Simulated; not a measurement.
A set of 12 reactions (hydrogenolysis), with CCSD(T)/CBS values in kJ/mol:

| reaction | ΔE |
| --- | --- |
| `O[Si]([SiH3])(Cl)Cl` + H₂ → `O[SiH](Cl)Cl` + SiH₄ | -21.6 |
| `CO[SiH](N)[SiH3]` + H₂ → `N[SiH2][SiH3]` + CH₃OH | 89.3 |
| `CO[SiH2][AlH][CH3]` + H₂ → `CO[SiH2][AlH2]` + CH₄ | -26.2 |
| `CN[SiH](N)[SiH3]` + H₂ → `CN[SiH2][SiH3]` + NH₃ | 39.7 |
| `N=C=C[SiH2][GeH3]` + H₂ → `[SiH3][GeH3]` + `C=C=N` | 2.4 |
| `FC(F)C(F)(F)C(F)F` + H₂ → `FC(F)C(F)F` + `FCF` | -50.2 |
| `F[Si@H]1C[C@@H]1Cl` + H₂ → `ClC1C[SiH2]1` + H–F | 100.3 |
| `[F][GeH2][O][SiH3]` + H₂ → `[SiH3][O][GeH3]` + H–F | 51.8 |
| `C[CH2][Mg][Br]` + H₂ → `C[CH2][MgH]` + HBr | 204.1 |
| `[OH][GeH]([F])[SiH2]Cl` + H₂ → `[OH][GeH]([F])[SiH3]` + HCl | 67.4 |
| `[SiH3][N]([SiH3])[Ag]` + H₂ → `[AgH]` + `[SiH3]N[SiH3]` | -27.0 |
| `CCOCCCl` + H₂ → `CCOCC` + HCl | -79.3 |

Gas-phase electronic energies from the program, PBE0-D4/def2-TZVP geometries. CCSD(T)/CBS adds triple-zeta CCSD(T) − MP2 to the extrapolated MP2 energy (def2 sets, frozen cores). This one scheme is used for every species. DFT in def2-TZVPP. B3LYP here is the variant with VWN-RPA as its local correlation; programs differ in this. Elements past krypton have def2 core potentials. For Ag, Br, Ge, Mg outer-core shells are correlated without core-valence functions, which leaves a few kJ/mol of doubt a bond. Scalar relativity is left out up to krypton. One conformer a species, not always the lowest.

**Question.** Give the mean, mean absolute and largest difference (level minus CCSD(T)/CBS, kJ/mol) for: PBE-D4, PBE0-D4, B3LYP-D4, ωB97M-V, B2PLYP, PBE0, B3LYP, HF/def2-TZVPP, MP2/def2-TZVPP, CCSD/def2-TZVPP, MP2/def2-QZVPP, SCS-MP2/def2-QZVPP, HF/CBS(def2), CCSD/CBS(def2). (Estimate.)

**Answer.** The program gave:
```json
{"level": "PBE-D4", "mean": "-0.5", "mean absolute": "5.8", "largest": "15.8"}
{"level": "PBE0-D4", "mean": "-3.0", "mean absolute": "4.4", "largest": "-12.2"}
{"level": "B3LYP-D4", "mean": "-1.1", "mean absolute": "3.8", "largest": "-10.0"}
{"level": "ωB97M-V", "mean": "-0.4", "mean absolute": "3.3", "largest": "-7.6"}
{"level": "B2PLYP", "mean": "-4.0", "mean absolute": "6.0", "largest": "-9.4"}
{"level": "PBE0", "mean": "-7.7", "mean absolute": "7.9", "largest": "-19.9"}
{"level": "B3LYP", "mean": "-9.5", "mean absolute": "10.9", "largest": "-24.6"}
{"level": "HF/def2-TZVPP", "mean": "-15.3", "mean absolute": "16.9", "largest": "-33.5"}
{"level": "MP2/def2-TZVPP", "mean": "3.7", "mean absolute": "4.3", "largest": "11.9"}
{"level": "CCSD/def2-TZVPP", "mean": "-6.6", "mean absolute": "6.6", "largest": "-10.5"}
{"level": "MP2/def2-QZVPP", "mean": "5.4", "mean absolute": "5.6", "largest": "11.9"}
{"level": "SCS-MP2/def2-QZVPP", "mean": "0.9", "mean absolute": "3.8", "largest": "8.5"}
{"level": "HF/CBS(def2)", "mean": "-14.8", "mean absolute": "16.9", "largest": "-34.2"}
{"level": "CCSD/CBS(def2)", "mean": "-3.9", "mean absolute": "3.9", "largest": "-6.0"}
```

The largest T1 diagnostic in the set is 0.026, for `[AgH]` (customary mark 0.02).

CCSD(T)/CBS is a level of theory with its own doubt, and the functionals carry their triple-zeta basis error, so these figures describe this set and don't rank the functionals.

Wall-clock times of runs on species here (2 to 15 atoms): PBE-D4/def2-TZVPP single point (35 runs), 0.1 to 8.5 s each on 2 to 4 threads, plus one NVIDIA H100 GPU for 4 of the runs; B3LYP-D4/def2-TZVPP single point (35 runs), 0.1 to 12 s each on 2 to 4 threads, plus one NVIDIA H100 GPU for 4 of the runs; wB97M-V/def2-TZVPP single point (35 runs), 0.15 to 20 s each on 2 to 4 threads, plus one NVIDIA H100 GPU for 4 of the runs; CCSD(T)/def2-QZVPP single point (15 runs), 0.15 s to 1.9 min each on 2 to 4 threads, plus one NVIDIA H100 GPU for 4 of the runs; MP2/def2-QZVPP single point (20 runs), 4.8 to 40 s each on 2 to 4 threads, plus one NVIDIA H100 GPU for 4 of the runs; PBE0-D4/def2-TZVP vibrational analysis (27 runs), 0.15 s to 3.5 min each on 2 to 4 threads, plus one NVIDIA H100 GPU for 2 of the runs. They ran on various AMD EPYC, Arm Neoverse and Intel Xeon processors (where recorded). Some hosts and some GPUs were shared with other jobs. The program was a development build.
